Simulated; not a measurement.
All numbers below come from an electronic-structure code, DFT PBE, scalar-relativistic, plane waves, PAW. Settings: cutoff 420 eV, Γ-centred meshes spaced at most about 0.3 Å⁻¹, and about 0.25 Å⁻¹ or finer for metals (2π included), Gaussian smearing. Spin is collinear in cells that carry moments; the others ran without spin or lost their moments.

Each guess is relaxed in cell and atoms at zero pressure, on a coarse mesh first where it starts far from rest and then on a converged one. The steps can't lower the symmetry of the start, but it can rise. Energies are static (0 K, no zero-point motion).

Two unrelaxed guesses for TaTi3N4:

A. (collinear spin from parallel moments)

```cif
data_structure
_symmetry_space_group_name_H-M 'P-6m2'
_symmetry_Int_Tables_number 187
_cell_length_a 6.1882
_cell_length_b 6.1882
_cell_length_c 3.0362
_cell_angle_alpha 90.000
_cell_angle_beta 90.000
_cell_angle_gamma 120.000
_cell_volume 100.69
loop_
_atom_site_label
_atom_site_type_symbol
_atom_site_symmetry_multiplicity
_atom_site_Wyckoff_symbol
_atom_site_fract_x
_atom_site_fract_y
_atom_site_fract_z
_atom_site_occupancy
Ti1 Ti 3 k 0.16667 0.33333 0.50000 1
Ta1 Ta 1 f 0.66667 0.33333 0.50000 1
N1 N 1 a 0.00000 0.00000 0.00000 1
N2 N 3 j 0.00000 0.50000 0.00000 1
```

B. (collinear spin from parallel moments)

```cif
data_structure
_symmetry_space_group_name_H-M 'P-3m1'
_symmetry_Int_Tables_number 164
_cell_length_a 3.3028
_cell_length_b 3.3028
_cell_length_c 10.6584
_cell_angle_alpha 90.000
_cell_angle_beta 90.000
_cell_angle_gamma 120.000
_cell_volume 100.69
loop_
_atom_site_label
_atom_site_type_symbol
_atom_site_symmetry_multiplicity
_atom_site_Wyckoff_symbol
_atom_site_fract_x
_atom_site_fract_y
_atom_site_fract_z
_atom_site_occupancy
Ti1 Ti 2 c 0.00000 0.00000 0.75000 1
Ti2 Ti 1 b 0.00000 0.00000 0.50000 1
Ta1 Ta 1 a 0.00000 0.00000 0.00000 1
N1 N 2 d 0.33333 0.66667 0.87500 1
N2 N 2 d 0.33333 0.66667 0.37500 1
```

Question: Do they relax into the same structure? If not, which is lower?

Answer: No. B ends lower, by 32 meV/atom. A: P-6m2 at 12.6 Å³/atom → P-6m2 at 10.2 Å³/atom; B: P-3m1 at 12.6 Å³/atom → P-3m1 at 10.2 Å³/atom. Counting N atoms around Ta and Ti (those within 1.25 times the shortest such distance or 1.15 times the sum of covalent radii, 1.27 where that leaves under three), the end of A and the end of B both have Ta 6, Ti 6. End of A. Conventional cell: a = 5.834 Å, c = 2.755 Å. Around Ta lie 6 N at 2.18 Å, 2 Ta at 2.75 Å and 6 Ti at 2.92 Å; around Ti lie 6 N at 2.15–2.19 Å, 6 Ti at 2.75–2.98 Å and 2 Ta at 2.92 Å; around N on a site of symmetry -6m2 lie 6 Ti at 2.15 Å; 1 more site not described. End of B. Conventional cell: a = 2.954 Å, c = 10.766 Å. Ti on a site of symmetry 3m has 6 N at 2.15–2.17 Å, 1 Ti at 2.60 Å and 1 Ta at 2.79 Å; around Ta lie 6 N at 2.24 Å, 2 Ti at 2.79 Å and 6 Ta at 2.95 Å; N on its first site is surrounded by 3 Ti at 2.17 Å and 3 Ta at 2.24 Å; 2 more sites not described.

Ends held by symmetry can be saddle points. Neither end is the lowest form computed: that has Ti and Ta ordered on rock salt sites, space group Pm-3m (No. 221) and lies 194 meV/atom below the better end. These runs have no spin–orbit coupling, which can matter for Ta. Another magnetic order may lie lower. Some structure types and database cells were kept out of the candidates from the start, so a known form may be missing.
